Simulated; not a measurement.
GaAs, 4H polytype was put through the program (plane waves). Cell and atoms come from a relaxation with r2SCAN.

Structure:
```
Ga As
1.0
     4.00133    0.00000    0.00000
    -2.00067    3.46525    0.00000
     0.00000    0.00000   13.11982
Ga As
4 4
Direct
  0.00000 0.00000 0.00036
  0.33333 0.66667 0.24986
  0.00000 0.00000 0.50036
  0.66667 0.33333 0.74986
  0.00000 0.00000 0.18703
  0.33333 0.66667 0.43775
  0.00000 0.00000 0.68703
  0.66667 0.33333 0.93775
```

The output, standing remarks left out:
```
scf.n_extra_bands = 6 over 56 filled bands (N_el = 112.0): the run solves 62 bands
Functional definition: PBE
Crystal: 8 atoms, lattice volume = 181.914 Å³
Basis set: ecut = 420 eV, 3583 PW (Γ)
Bands: 62, of which v1, the nominal top of the filled ones, is band 56 counted from 1 (55 counted from 0)
Symmetry: 12 space group operations
Space group: P63mc (ITA 186)
k-points: 38 of 288
preconditioner: auto → Resta (q_TF=auto, 2.516 Å⁻¹)  ε∞=4.0  [insulator: Δε(μ)=0.465 eV  σ=0.020 eV  ℏωp=23.4 eV]
NSCF: frozen V_eff on 93 k-points
Free energy (F): -34559.332685 eV
Fermi energy:    8.381654 eV
--- Forces (eV/Å), atoms counted from 1 ---
  atom   1  Ga      0.00000      0.00000      0.00110
  atom   2  Ga      0.00000      0.00000      0.00340
  atom   3  Ga      0.00000      0.00000      0.00110
  atom   4  Ga      0.00000      0.00000      0.00340
  atom   5  As      0.00000      0.00000    -0.00454
  atom   6  As      0.00000      0.00000      0.00004
  atom   7  As      0.00000      0.00000    -0.00454
  atom   8  As      0.00000      0.00000      0.00004
--- Stress (GPa, compression-positive) ---
        2.713226       0.000000       0.000000
        0.000000       2.713226       0.000000
        0.000000       0.000000       2.827213
  P = ⅓ Tr σ = 2.7512 GPa (27.512 kbar)
--- Band table (eV; the first three rows and the last of 38) ---
  k-point 0: bands = […, 7.4191, 7.4760, 7.4760, 8.0505, 8.1376, 8.1376, 8.6111, 8.9763, 9.4251, 9.7279, …]
  k-point 1: bands = […, 7.0806, 7.0806, 7.9040, 7.9040, 7.9040, 7.9040, 9.1280, 9.1280, 9.8028, 9.8028, …]
  k-point 2: bands = […, 6.8985, 7.1359, 7.3002, 7.3391, 7.9563, 8.0476, 9.4654, 9.5998, 9.9923, 10.2865, …]
  k-point 37: bands = […, 4.6040, 4.6040, 5.7300, 5.7300, 6.0476, 6.0476, 10.3352, 10.3352, 11.4907, 11.4907, …]
```

Task: Which of these blocks stood in the input: relax, gw, phonons, dielectric, magnetization (spin_orbit)?

Result: None of them. A single point prints forces and stress when the output block asks for them.

Task: Which k mesh was typed?

Result: 12×12×2, Γ-centred. The answer isn't unique; the calculation gave this one.

Task: How were the bands filled?

Result: With smearing of width σ = 0.02 eV (Fermi-Dirac in this run).

Run as `dft run input.yaml --threads 2 --pin off --max-ram 20275MiB --backend cpu --events-out ev --progress --plain --runs-dir out`. Wall time 30 s on 2 threads of AMD EPYC 7R13 Processor (Zen 3), with other jobs on the host, load about 1.9 per core; peak host memory 1.1 GiB.

No spin polarisation and no zero-point or thermal motion; the cell was built from a prototype and may be hypothetical.

Spin-orbit coupling is left out.
